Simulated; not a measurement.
The cell is built from the rocksalt type as a first guess.

GeS: DFT, PBE, PAW with the program's default frozen-core files, scalar-relativistic.

The relaxation starts from this cell:

```
CELL_PARAMETERS angstrom
0.00000 2.26624 2.26624
2.26624 0.00000 2.26624
2.26624 2.26624 0.00000
ATOMIC_POSITIONS crystal
Ge 0.00000 0.00000 0.00000
S 0.50000 0.50000 0.50000
```

Output:

```
Engine: dft
Pseudopotentials: kind: paw
Pseudopotential: Ge, paw, valence charge 14, recommended cutoff 420 eV (normal)
Pseudopotential: S, paw, valence charge 6, recommended cutoff 420 eV (normal)
Functional definition: PBE
  parameter kappa = 0.804
  parameter beta = 0.06672455060314922
  exchange = pbe_x(kappa = kappa, mu = beta*pi^2/3)
  correlation = pbe_c(beta = beta)
Crystal: 2 atoms, lattice volume = 23.278 Å³
Basis set: ecut = 420 eV, 459 PW (Γ), exchange–correlation on 48×48×48 points (8 copies of the dense FFT grid, shifted against one another)
Bands: 14, of which v1, the nominal top of the filled ones, is band 10 counted from 1 (9 counted from 0)
Symmetry: 48 space group operations
Space group: Fm-3m (ITA 225), of the structure as read, at distance tolerance 2.9e-5 Å
k-points: 104 of 2744
Non-local potential: Ge, projectors of the file, l = 0: 2, l = 1: 2, l = 2: 3, l = 3: 1
Non-local potential: S, projectors of the file, l = 0: 2, l = 1: 2, l = 2: 2
PAW form: soft (Blöchl's): semilocal exchange-correlation on the pseudo side does not see the compensation charge
PAW one-centre angular grid: Ge, 590 points (default); XC on 64 Gauss nodes
PAW one-centre angular grid: S, 110 points (default); XC on 64 Gauss nodes
Initial density: superposition of atomic densities (neutral atoms: chi_scale 0, normalization atom), corrected by the library's trained network
Initial wavefunctions: pseudopotential atomic-orbital guess
Functional: x = pbe(κ = 0.804, μ = 0.2195149727645171), c = pbe(β = 0.06672455060314922)
SCF iter   1: F=—  HF=-5194.266918 eV  |F-HF|=—  |Δ(HF+E_count)|=         —  Δρ=6.53e-3  dr2=4.18e-3  ethr=1.77e-3  ⟨swp⟩=5.4  Hψ=8375  notcnv=0
preconditioner: auto → none  [metal: Δε(μ)=0.084 eV  Ē_g=22.377 eV  σ=0.050 eV  W_gap=0.35  n_scr=8 (ndim 8)  ℏωp=34.4 eV  f_vac=0.000  D(μ)=0.47/eV (n_scr^D=0)  sad-step TF]
SCF iter   2: F=—  HF=-5194.263479 eV  |F-HF|=—  |Δ(HF+E_count)|=   3.44e-3  Δρ=3.05e-3  dr2=9.58e-4  ethr=2.09e-5  ⟨swp⟩=2.2  Hψ=2876  notcnv=0
SCF iter   3: F=—  HF=-5194.263650 eV  |F-HF|=—  |Δ(HF+E_count)|=   1.72e-4  Δρ=1.31e-3  dr2=2.07e-4  ethr=4.79e-6  ⟨swp⟩=2.6  Hψ=2367  notcnv=0
SCF iter   4: F=—  HF=-5194.263598 eV  |F-HF|=—  |Δ(HF+E_count)|=   5.23e-5  Δρ=2.86e-4  dr2=1.19e-5  ethr=1.03e-6  ⟨swp⟩=2.0  Hψ=2478  notcnv=0
SCF iter   5: F=—  HF=-5194.263599 eV  |F-HF|=—  |Δ(HF+E_count)|=   5.92e-7  Δρ=7.78e-5  dr2=8.66e-7  ethr=5.93e-8  ⟨swp⟩=2.8  Hψ=2498  notcnv=0
SCF iter   6: F=-5194.263599 eV  HF=-5194.263599 eV  |F-HF|=1.46e-7  |Δ(HF+E_count)|=   1.36e-7  Δρ=2.80e-5  dr2=8.32e-8  ethr=5.00e-10  ⟨swp⟩=2.8  Hψ=5634  notcnv=0
SCF 1 converged in 6 iterations: F = -5194.263599 eV  dr2 = 8.32e-8
  greatest PAW one-centre occupation: 0.999 electrons in one spin orbital (limit 2), on the Ge atom at site 0 (counted from 0), in its partial waves of l = 2
relax step   1: F+E_penalty+E_count = -5194.26359871 eV  Δ(F+E_penalty+E_count) = +0.000e0 eV  max|allowed force component| = 2.712e-30 eV/Å  Δτ_max = 0.0000 Å  P = +92.355 GPa  Ω = 23.278 Å³  (6 SCF iters, dr2 threshold 1.00e-7 eV, accepted)
Crystal: 2 atoms, lattice volume = 26.851 Å³
Basis set: ecut = 420 eV, 531 PW (Γ), exchange–correlation on 48×48×48 points (8 copies of the dense FFT grid, shifted against one another)
Initial density: handed on by an earlier stage of this run
Initial wavefunctions: those handed on with the density
iter 1 solved again at ethr=5.51e-5 eV; its pass at ethr=3.10e-3 eV (dr2=1.10e-2 eV) is discarded
SCF iter   1: F=—  HF=-5195.840205 eV  |F-HF|=—  |Δ(HF+E_count)|=         —  Δρ=9.28e-3  dr2=1.10e-2  ethr=5.51e-5  ⟨swp⟩=1.0  Hψ=9928  notcnv=0
preconditioner: auto → none  [insulator: Δε(μ)=0.162 eV  Ē_g=21.468 eV  σ=0.050 eV  W_gap=0.58  n_scr=8 (ndim 8)  ℏωp=32.0 eV  f_vac=0.000  D(μ)=0.28/eV (n_scr^D=0)  ε∞_Penn≈3.2]
SCF iter   2: F=—  HF=-5195.844273 eV  |F-HF|=—  |Δ(HF+E_count)|=   4.07e-3  Δρ=4.64e-3  dr2=2.83e-3  ethr=5.49e-5  ⟨swp⟩=1.0  Hψ=1457  notcnv=0
SCF iter   3: F=—  HF=-5195.845976 eV  |F-HF|=—  |Δ(HF+E_count)|=   1.70e-3  Δρ=8.87e-4  dr2=1.37e-4  ethr=1.42e-5  ⟨swp⟩=2.5  Hψ=2552  notcnv=0
SCF iter   4: F=—  HF=-5195.845819 eV  |F-HF|=—  |Δ(HF+E_count)|=   1.57e-4  Δρ=9.62e-5  dr2=1.25e-6  ethr=6.84e-7  ⟨swp⟩=2.0  Hψ=2495  notcnv=0
SCF iter   5: F=-5195.845819 eV  HF=-5195.845819 eV  |F-HF|=1.29e-7  |Δ(HF+E_count)|=   1.87e-7  Δρ=4.03e-5  dr2=1.36e-7  ethr=1.00e-9  ⟨swp⟩=4.1  Hψ=4894  notcnv=0
SCF 2 converged in 5 iterations: F = -5195.845819 eV  dr2 = 1.36e-7
relax step   2: F+E_penalty+E_count = -5195.84581941 eV  Δ(F+E_penalty+E_count) = -1.582e0 eV  max|allowed force component| = 1.611e-30 eV/Å  Δτ_max = 0.0000 Å  P = +53.289 GPa  Ω = 26.851 Å³  energy of the carried Pulay correction = -1.274e-3 eV  (5 SCF iters, dr2 threshold 2.00e-7 eV, accepted)
Crystal: 2 atoms, lattice volume = 30.772 Å³
Basis set: ecut = 420 eV, 609 PW (Γ), exchange–correlation on 48×48×48 points (8 copies of the dense FFT grid, shifted against one another)
iter 1 solved again at ethr=7.87e-5 eV; its pass at ethr=3.10e-3 eV (dr2=1.57e-2 eV) is discarded
SCF iter   1: F=—  HF=-5196.795966 eV  |F-HF|=—  |Δ(HF+E_count)|=         —  Δρ=7.88e-3  dr2=1.54e-2  ethr=7.87e-5  ⟨swp⟩=1.0  Hψ=9896  notcnv=0
preconditioner: auto → Kerker (q_TF=auto, 2.539 Å⁻¹)  [metal: Δε(μ)=0.053 eV  Ē_g=20.741 eV  σ=0.050 eV  W_gap=0.26  n_scr=14 (ndim 8)  ℏωp=29.9 eV  f_vac=0.000  D(μ)=0.29/eV (n_scr^D=0)]
SCF iter   2: F=—  HF=-5196.797796 eV  |F-HF|=—  |Δ(HF+E_count)|=   1.83e-3  Δρ=5.03e-3  dr2=6.77e-3  ethr=7.68e-5  ⟨swp⟩=1.0  Hψ=1456  notcnv=0
SCF iter   3: F=—  HF=-5196.799696 eV  |F-HF|=—  |Δ(HF+E_count)|=   1.90e-3  Δρ=1.50e-3  dr2=7.33e-4  ethr=3.38e-5  ⟨swp⟩=2.4  Hψ=2530  notcnv=0
SCF iter   4: F=—  HF=-5196.799454 eV  |F-HF|=—  |Δ(HF+E_count)|=   2.42e-4  Δρ=5.94e-4  dr2=1.21e-4  ethr=3.66e-6  ⟨swp⟩=2.0  Hψ=2494  notcnv=0
SCF iter   5: F=—  HF=-5196.799514 eV  |F-HF|=—  |Δ(HF+E_count)|=   5.98e-5  Δρ=1.19e-4  dr2=2.33e-6  ethr=6.06e-7  ⟨swp⟩=3.0  Hψ=2553  notcnv=0
SCF iter   6: F=-5196.799517 eV  HF=-5196.799517 eV  |F-HF|=1.19e-7  |Δ(HF+E_count)|=   3.03e-6  Δρ=1.71e-5  dr2=4.41e-8  ethr=1.00e-9  ⟨swp⟩=3.0  Hψ=5934  notcnv=0
SCF 3 converged in 6 iterations: F = -5196.799517 eV  dr2 = 4.41e-8
relax step   3: F+E_penalty+E_count = -5196.79951726 eV  Δ(F+E_penalty+E_count) = -9.537e-1 eV  max|allowed force component| = 1.348e-29 eV/Å  Δτ_max = 0.0000 Å  P = +27.087 GPa  Ω = 30.772 Å³  energy of the carried Pulay correction = -2.480e-3 eV  (6 SCF iters, dr2 threshold 2.00e-7 eV, accepted)
Crystal: 2 atoms, lattice volume = 35.058 Å³
Basis set: ecut = 420 eV, 701 PW (Γ), exchange–correlation on 48×48×48 points (8 copies of the dense FFT grid, shifted against one another)
[...]
SCF iter   3: F=—  HF=-5197.431924 eV  |F-HF|=—  |Δ(HF+E_count)|=   2.13e-2  Δρ=1.92e-3  dr2=9.07e-5  ethr=3.74e-6  ⟨swp⟩=2.2  Hψ=2470  notcnv=0
SCF iter   4: F=—  HF=-5197.436322 eV  |F-HF|=—  |Δ(HF+E_count)|=   4.40e-3  Δρ=9.72e-5  dr2=2.11e-6  ethr=4.54e-7  ⟨swp⟩=2.9  Hψ=2564  notcnv=0
SCF iter   5: F=—  HF=-5197.436318 eV  |F-HF|=—  |Δ(HF+E_count)|=   4.31e-6  Δρ=3.40e-5  dr2=2.69e-7  ethr=1.05e-8  ⟨swp⟩=2.3  Hψ=1893  notcnv=0
SCF iter   6: F=—  HF=-5197.436319 eV  |F-HF|=—  |Δ(HF+E_count)|=   7.40e-7  Δρ=4.31e-6  dr2=7.29e-9  ethr=1.34e-9  ⟨swp⟩=2.0  Hψ=1834  notcnv=0
SCF iter   7: F=—  HF=-5197.436319 eV  |F-HF|=—  |Δ(HF+E_count)|=   4.58e-9  Δρ=2.97e-7  dr2=2.39e-11  ethr=3.64e-11  ⟨swp⟩=2.0  Hψ=1962  notcnv=0
SCF iter   8: F=-5197.436319 eV  HF=-5197.436319 eV  |F-HF|=2.73e-12  |Δ(HF+E_count)|=  3.18e-11  Δρ=1.86e-8  dr2=1.85e-13  ethr=1.00e-12  ⟨swp⟩=5.0  Hψ=5516  notcnv=0
SCF 7 converged in 8 iterations: F = -5197.436319 eV  dr2 = 1.85e-13
relax step   7: F+E_penalty+E_count = -5197.43631882 eV  Δ(F+E_penalty+E_count) = -1.056e-1 eV  max|allowed force component| = 5.982e-30 eV/Å  Δτ_max = 0.0000 Å  P = +4.522 GPa  Ω = 37.686 Å³  stress off target by 4.52e0 GPa  SCF on the basis re-selected at this cell (its energy is not comparable with the rows above)  (8 SCF iters)
basis re-selected at this cell: Δ(F+E_penalty+E_count) = -1.056e-1 eV, ΔP = +4.522 GPa vs the last step (what re-selecting the basis moved, of the pressure what is left beyond the Pulay correction that the steps carried, after the strain that the cell walked since its last selection, with what the two solves' SCF thresholds leave and, on support functions, any second-order correction that the steps lacked; it is no measure of the basis error at this ecutwfc). The dense FFT grid was sized anew with the basis: this SCF ran on 27×27×27 points, the steps before it on 24×24×24, so part of this shift can come from that change (see relax.cell in the input reference). This SCF's stress stands 4.52e0 GPa from its target on what of the cell is left free (relax.cell.stress_tol is 5.00e-2 GPa) and its largest allowed force component is 5.98e-30 eV/Å (relax.f_tol is 5.00e-3 eV/Å): not within both, so this SCF does not close the relaxation
Crystal: 2 atoms, lattice volume = 39.178 Å³
Basis set: ecut = 420 eV, 749 PW (Γ), exchange–correlation on 54×54×54 points (8 copies of the dense FFT grid, shifted against one another)
iter 1 solved again at ethr=7.12e-6 eV; its pass at ethr=3.10e-3 eV (dr2=1.42e-3 eV) is discarded
SCF iter   1: F=—  HF=-5197.464514 eV  |F-HF|=—  |Δ(HF+E_count)|=         —  Δρ=1.48e-3  dr2=1.41e-3  ethr=7.12e-6  ⟨swp⟩=1.0  Hψ=9445  notcnv=0
preconditioner: auto → none  [insulator: Δε(μ)=0.212 eV  Ē_g=19.781 eV  σ=0.050 eV  W_gap=0.77  n_scr=14 (ndim 8)  ℏωp=26.5 eV  f_vac=0.000  D(μ)=0.02/eV (n_scr^D=0)  ε∞_Penn≈2.8]
SCF iter   2: F=—  HF=-5197.464342 eV  |F-HF|=—  |Δ(HF+E_count)|=   1.72e-4  Δρ=7.58e-4  dr2=3.40e-4  ethr=7.03e-6  ⟨swp⟩=1.0  Hψ=1456  notcnv=0
SCF iter   3: F=—  HF=-5197.464330 eV  |F-HF|=—  |Δ(HF+E_count)|=   1.17e-5  Δρ=2.32e-4  dr2=1.29e-5  ethr=1.70e-6  ⟨swp⟩=2.6  Hψ=2457  notcnv=0
SCF iter   4: F=—  HF=-5197.464315 eV  |F-HF|=—  |Δ(HF+E_count)|=   1.57e-5  Δρ=4.83e-5  dr2=3.05e-7  ethr=6.44e-8  ⟨swp⟩=2.0  Hψ=2496  notcnv=0
iter 5 did not close the SCF: its close was put off for the readings that it lacked (scf_convergence_deferred on its scf_iter line)
SCF iter   5: F=-5197.464315 eV  HF=-5197.464315 eV  |F-HF|=3.63e-8  |Δ(HF+E_count)|=   6.02e-7  Δρ=9.27e-6  dr2=1.19e-8  ethr=1.53e-9  ⟨swp⟩=2.0  Hψ=2502  notcnv=0
SCF iter   6: F=-5197.464315 eV  HF=-5197.464315 eV  |F-HF|=5.02e-10  |Δ(HF+E_count)|=   1.72e-8  Δρ=1.56e-6  dr2=3.15e-10  ethr=5.96e-11  ⟨swp⟩=1.5  Hψ=4366  notcnv=0
SCF 8 converged in 6 iterations: F = -5197.464315 eV  dr2 = 3.15e-10
relax step   8: F+E_penalty+E_count = -5197.46431521 eV  Δ(F+E_penalty+E_count) = -2.800e-2 eV  max|allowed force component| = 1.270e-30 eV/Å  Δτ_max = 0.0000 Å  P = +1.633 GPa  Ω = 39.178 Å³  energy of the carried Pulay correction = -2.413e-4 eV  (6 SCF iters, dr2 threshold 2.00e-7 eV, accepted)
Crystal: 2 atoms, lattice volume = 40.108 Å³
iter 1 solved again at ethr=2.76e-6 eV; its pass at ethr=3.10e-3 eV (dr2=5.52e-4 eV) is discarded
SCF iter   1: F=—  HF=-5197.469074 eV  |F-HF|=—  |Δ(HF+E_count)|=         —  Δρ=8.69e-4  dr2=5.21e-4  ethr=2.76e-6  ⟨swp⟩=2.1  Hψ=9510  notcnv=0
preconditioner: auto → none  [insulator: Δε(μ)=0.116 eV  Ē_g=19.708 eV  σ=0.050 eV  W_gap=0.52  n_scr=14 (ndim 8)  ℏωp=26.2 eV  f_vac=0.000  D(μ)=0.02/eV (n_scr^D=0)  ε∞_Penn≈2.8]
SCF iter   2: F=—  HF=-5197.469001 eV  |F-HF|=—  |Δ(HF+E_count)|=   7.29e-5  Δρ=4.46e-4  dr2=1.25e-4  ethr=2.61e-6  ⟨swp⟩=1.9  Hψ=2406  notcnv=0
SCF iter   3: F=—  HF=-5197.469001 eV  |F-HF|=—  |Δ(HF+E_count)|=   7.85e-7  Δρ=1.38e-4  dr2=5.41e-6  ethr=6.23e-7  ⟨swp⟩=2.3  Hψ=2464  notcnv=0
iter 4 did not close the SCF: its close was put off for the readings that it lacked (scf_convergence_deferred on its scf_iter line)
SCF iter   4: F=-5197.468995 eV  HF=-5197.468995 eV  |F-HF|=1.79e-7  |Δ(HF+E_count)|=   5.69e-6  Δρ=2.57e-5  dr2=8.81e-8  ethr=2.70e-8  ⟨swp⟩=2.0  Hψ=2497  notcnv=0
iter 5 did not close the SCF: its close was put off for the readings that it lacked (scf_convergence_deferred on its scf_iter line)
SCF iter   5: F=-5197.468995 eV  HF=-5197.468995 eV  |F-HF|=1.04e-8  |Δ(HF+E_count)|=   2.30e-7  Δρ=4.24e-6  dr2=2.56e-9  ethr=4.41e-10  ⟨swp⟩=2.0  Hψ=2502  notcnv=0
SCF iter   6: F=-5197.468995 eV  HF=-5197.468995 eV  |F-HF|=7.55e-11  |Δ(HF+E_count)|=   4.70e-9  Δρ=5.09e-7  dr2=3.92e-11  ethr=1.28e-11  ⟨swp⟩=1.4  Hψ=4336  notcnv=0
SCF 9 converged in 6 iterations: F = -5197.468995 eV  dr2 = 3.92e-11
relax step   9: F+E_penalty+E_count = -5197.46899506 eV  Δ(F+E_penalty+E_count) = -4.680e-3 eV  max|allowed force component| = 2.227e-30 eV/Å  Δτ_max = 0.0000 Å  P = +0.085 GPa  Ω = 40.108 Å³  energy of the carried Pulay correction = -4.581e-4 eV  (6 SCF iters, dr2 threshold 2.00e-7 eV, accepted)
Crystal: 2 atoms, lattice volume = 40.160 Å³
iter 1 solved again at ethr=9.12e-9 eV; its pass at ethr=3.10e-3 eV (dr2=1.82e-6 eV) is discarded
SCF iter   1: F=—  HF=-5197.468988 eV  |F-HF|=—  |Δ(HF+E_count)|=         —  Δρ=4.72e-5  dr2=1.56e-6  ethr=9.12e-9  ⟨swp⟩=2.0  Hψ=9152  notcnv=0
preconditioner: auto → none  [insulator: Δε(μ)=0.113 eV  Ē_g=19.716 eV  σ=0.050 eV  W_gap=0.51  n_scr=14 (ndim 8)  ℏωp=26.2 eV  f_vac=0.000  D(μ)=0.02/eV (n_scr^D=0)  ε∞_Penn≈2.8]
SCF iter   2: F=—  HF=-5197.468995 eV  |F-HF|=—  |Δ(HF+E_count)|=   6.95e-6  Δρ=2.45e-5  dr2=3.81e-7  ethr=7.80e-9  ⟨swp⟩=1.0  Hψ=1457  notcnv=0
SCF iter   3: F=—  HF=-5197.468995 eV  |F-HF|=—  |Δ(HF+E_count)|=   2.57e-8  Δρ=7.99e-6  dr2=1.57e-8  ethr=1.90e-9  ⟨swp⟩=2.1  Hψ=2424  notcnv=0
iter 4 did not close the SCF: its close was put off for the readings that it lacked (scf_convergence_deferred on its scf_iter line)
SCF iter   4: F=-5197.468995 eV  HF=-5197.468995 eV  |F-HF|=4.66e-10  |Δ(HF+E_count)|=   1.91e-8  Δρ=1.70e-6  dr2=3.43e-10  ethr=7.85e-11  ⟨swp⟩=2.0  Hψ=2494  notcnv=0
iter 5 did not close the SCF: its close was put off for the readings that it lacked (scf_convergence_deferred on its scf_iter line)
SCF iter   5: F=-5197.468995 eV  HF=-5197.468995 eV  |F-HF|=1.09e-10  |Δ(HF+E_count)|=  7.53e-10  Δρ=4.63e-7  dr2=2.89e-11  ethr=1.71e-12  ⟨swp⟩=2.0  Hψ=2502  notcnv=0
SCF iter   6: F=-5197.468995 eV  HF=-5197.468995 eV  |F-HF|=7.28e-12  |Δ(HF+E_count)|=  4.91e-11  Δρ=1.01e-7  dr2=1.39e-12  ethr=1.00e-12  ⟨swp⟩=1.0  Hψ=3848  notcnv=0
SCF 10 converged in 6 iterations: F = -5197.468995 eV  dr2 = 1.39e-12
relax step  10: F+E_penalty+E_count = -5197.46899531 eV  Δ(F+E_penalty+E_count) = -2.428e-7 eV  max|allowed force component| = 1.183e-30 eV/Å  Δτ_max = 0.0000 Å  P = +0.003 GPa  Ω = 40.160 Å³  energy of the carried Pulay correction = -4.721e-4 eV  (6 SCF iters, dr2 threshold 1.79e-8 eV, accepted)
iter 1 solved again at ethr=2.39e-7 eV; its pass at ethr=3.10e-3 eV (dr2=4.78e-5 eV) is discarded
SCF iter   1: F=—  HF=-5197.464645 eV  |F-HF|=—  |Δ(HF+E_count)|=         —  Δρ=1.02e-3  dr2=9.90e-6  ethr=2.39e-7  ⟨swp⟩=3.0  Hψ=11438  notcnv=0
preconditioner: auto → none  [insulator: Δε(μ)=0.111 eV  Ē_g=19.718 eV  σ=0.050 eV  W_gap=0.50  n_scr=14 (ndim 8)  ℏωp=26.2 eV  f_vac=0.000  D(μ)=0.02/eV (n_scr^D=0)  ε∞_Penn≈2.8]
SCF iter   2: F=—  HF=-5197.468164 eV  |F-HF|=—  |Δ(HF+E_count)|=   3.52e-3  Δρ=5.09e-4  dr2=2.34e-6  ethr=4.95e-8  ⟨swp⟩=2.0  Hψ=1936  notcnv=0
SCF iter   3: F=—  HF=-5197.469286 eV  |F-HF|=—  |Δ(HF+E_count)|=   1.12e-3  Δρ=7.16e-5  dr2=5.25e-8  ethr=1.17e-8  ⟨swp⟩=2.0  Hψ=1917  notcnv=0
SCF iter   4: F=—  HF=-5197.469309 eV  |F-HF|=—  |Δ(HF+E_count)|=   2.24e-5  Δρ=1.91e-6  dr2=1.24e-9  ethr=2.62e-10  ⟨swp⟩=2.7  Hψ=2424  notcnv=0
SCF iter   5: F=—  HF=-5197.469309 eV  |F-HF|=—  |Δ(HF+E_count)|=  1.56e-10  Δρ=8.74e-7  dr2=1.37e-10  ethr=6.21e-12  ⟨swp⟩=2.0  Hψ=2498  notcnv=0
SCF iter   6: F=-5197.469309 eV  HF=-5197.469309 eV  |F-HF|=1.09e-11  |Δ(HF+E_count)|=  1.96e-10  Δρ=1.23e-7  dr2=4.97e-12  ethr=1.00e-12  ⟨swp⟩=5.3  Hψ=6068  notcnv=0
SCF 11 converged in 6 iterations: F = -5197.469309 eV  dr2 = 4.97e-12
relax step  11: F+E_penalty+E_count = -5197.46930886 eV  Δ(F+E_penalty+E_count) = -3.136e-4 eV  max|allowed force component| = 1.134e-30 eV/Å  Δτ_max = 0.0000 Å  P = -0.017 GPa  Ω = 40.160 Å³  stress off target by 1.74e-2 GPa  SCF on the basis re-selected at this cell (its energy is not comparable with the rows above)  (6 SCF iters)
basis re-selected at this cell: Δ(F+E_penalty+E_count) = -3.136e-4 eV, ΔP = -0.020 GPa vs the last step (what re-selecting the basis moved, of the pressure what is left beyond the Pulay correction that the steps carried, after the strain that the cell walked since its last selection, with what the two solves' SCF thresholds leave and, on support functions, any second-order correction that the steps lacked; it is no measure of the basis error at this ecutwfc). This SCF's stress stands 1.74e-2 GPa from its target on what of the cell is left free (relax.cell.stress_tol is 5.00e-2 GPa) and its largest allowed force component is 1.13e-30 eV/Å (relax.f_tol is 5.00e-3 eV/Å): within both
SCF converged after 6 iterations
Free energy (F): -5197.469309 eV
Harris-Foulkes:  -5197.469309 eV  (|F-HF|=1.09e-11)
Internal energy: -5197.469098 eV  (E = F + TS)
E sigma→0 (E₀):  -5197.469203 eV
Entropy (-TS):   -0.000211 eV (-0.106 meV/atom)
Fermi energy:    8.812025 eV
--- Per-component energies (eV) ---
  E_band       = -142.787750
  E_kinetic    = 214.872478
  E_local      = -2491.241351  (includes V_loc(G=0)·N_el)
  E_nonlocal   = 441.467026
  E_hartree    = 1074.648549
  E_xc         = -172.220178
  E_vxc        = -151.167225  (∫ρ·V_xc dr)
  E_paw        = -2613.712703  (= ΣΔE_a)
  E_vpaw       = -306.016174  (= ΣTr[D̂ρ^β])
  E_aug_tail   = 0.000342  (compensation charges beyond the density's cutoff)
  E_ewald      = -1651.283261
  E_smearing   = -0.000211  (= −TS)
  E_closure    = 0.000000  (closes the sum)
  Σ components = -5197.469309   (vs F -5197.469309, Δ=0.00e0)
--- Forces (eV/Å), atoms counted from 1 ---
  atom   1  Ge    -0.00000000    -0.00000000     0.00000000
  atom   2  S      0.00000000    -0.00000000    -0.00000000
  max |Σ_I F_I| component: 1.41e-30 eV/Å
--- Stress (GPa, compression-positive) ---
       -0.017364      -0.000000      -0.000000
       -0.000000      -0.017364      -0.000000
       -0.000000      -0.000000      -0.017364
  P = ⅓ Tr σ = -0.0174 GPa (-0.174 kbar)
--- Relaxed structure (9 steps of the walk, 9 accepted, 2 SCFs on fresh bases) ---
  F+E_penalty+E_count = -5197.46930886 eV   max|allowed force component| = 1.134e-30 eV/Å   (the final SCF, on the basis selected at the relaxed cell)
  cell:  # Å, volume = 40.1599 Å³
    - [8.820964754601181e-33, 2.7180295821958866, 2.7180295821958866]
    - [2.7180295821958866, 1.515196450829243e-32, 2.7180295821958866]
    - [2.7180295821958866, 2.7180295821958866, 1.0165267205626701e-32]
  atoms:
    - { symbol: Ge, position: [-2.2131136033913975e-35, 3.9836044861087824e-35, 2.567211779933465e-35] }
    - { symbol: S, position: [0.5, 0.5, 0.5] }
```

Time and hardware: the run behind this (2 atoms in its input) took 28 s on one thread (processor not recorded). The program was a development build.
